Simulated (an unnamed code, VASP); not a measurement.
**Two plane-wave programs on GaP**

The input INCAR:

```
PREC = Accurate ; ENCUT = 520
EDIFF = 1E-6 ; ISMEAR = 0
SIGMA = 0.05 ; LREAL = False
LASPH = True ; NELM = 100
ALGO = Normal ; ISIF = 2
LWAVE = False ; LCHARG = False
LDIPOL = True ; IDIPOL = 3
DIPOL = 0.5 0.5 0.368 ; GGA = PE
IVDW = 12 ; NBANDS = 26
```

KPOINTS

```
Automatic mesh
0
Gamma
  9 9 1
```

POSCAR

```
GaP
1.0
    3.8812078870      0.0000000000      0.0000000000
   -1.9406039435      3.3612246275      0.0000000000
    0.0000000000      0.0000000000     18.2936108816
Ga P
2 2
Direct
    0.3333333333      0.6666666667      0.2676784519
    1.3333333333      0.6666666667      0.4894392332
    0.6666666667      0.3333333333      0.2459875215
    1.0000000000      1.0000000000      0.4677483027
```

Input for the unnamed code:

```yaml
crystal:
  lattice:
    - [3.881207887, 0.0, 0.0]
    - [-1.9406039435, 3.3612246275, 0.0]
    - [0.0, 0.0, 18.2936108816]
  atoms:
    - { symbol: Ga, position: [0.3333333333, 0.6666666667, 0.2676784519] }
    - { symbol: P, position: [0.6666666667, 0.3333333333, 0.2459875215] }
    - { symbol: Ga, position: [1.3333333333, 0.6666666667, 0.4894392332] }
    - { symbol: P, position: [1.0, 1.0, 0.4677483027] }
basis:
  ecutwfc: 420
kpoints:
  mp_grid: { grid: [9, 9, 1] }
hamiltonian:
  xc: pbe
  pseudopotentials: { kind: paw, paw: { folder: soft_1 } }
  dispersion: d3bj
scf:
  occupations: { method: gaussian, width: 0.05 }
output:
  forces: true
  eigenvalues: true
efield:
  axis: 3
  dipole_correction: true
  ramp_width: 0.04
```

Alike in both runs: task single point; functional PBE; dispersion D3(BJ); k mesh 9 × 9 × 1; occupations gaussian, width 0.05 eV; no spin polarisation.

```csv
,VASP,unnamed code
version,VASP 6.6.1,unnamed code
potentials or method,"VASP PAW PBE potentials, release 64 (Ga_d, P)","scalar-relativistic, plane waves, PAW"
plane-wave cutoff (eV),520,420
valence electrons in the cell,36,36
```

|  | VASP | unnamed code | unnamed code less VASP |
| --- | --- | --- | --- |
| gap on the k mesh at the Fermi level (eV) | 1.06 | 1.05 | -0.013 |
| least direct gap on the mesh (eV) | 1.14 | 1.14 | -0.007 |
| rms of the force components (eV/Å) | 0.037 | 0.036 | -0.0009 |

Cost of the runs:

- unnamed code: 3.4 s of wall time on 1 thread of an AMD EPYC 9R45 (Zen 5), started by `dft run input.yaml --threads 1 --pin off --max-ram 3072MiB --backend cpu --events-out ev --progress --plain --runs-dir out`.

Each time is that of a single run on a shared host, so it is rough. A run may also have computed things that aren't shown. The unnamed code was a development build.
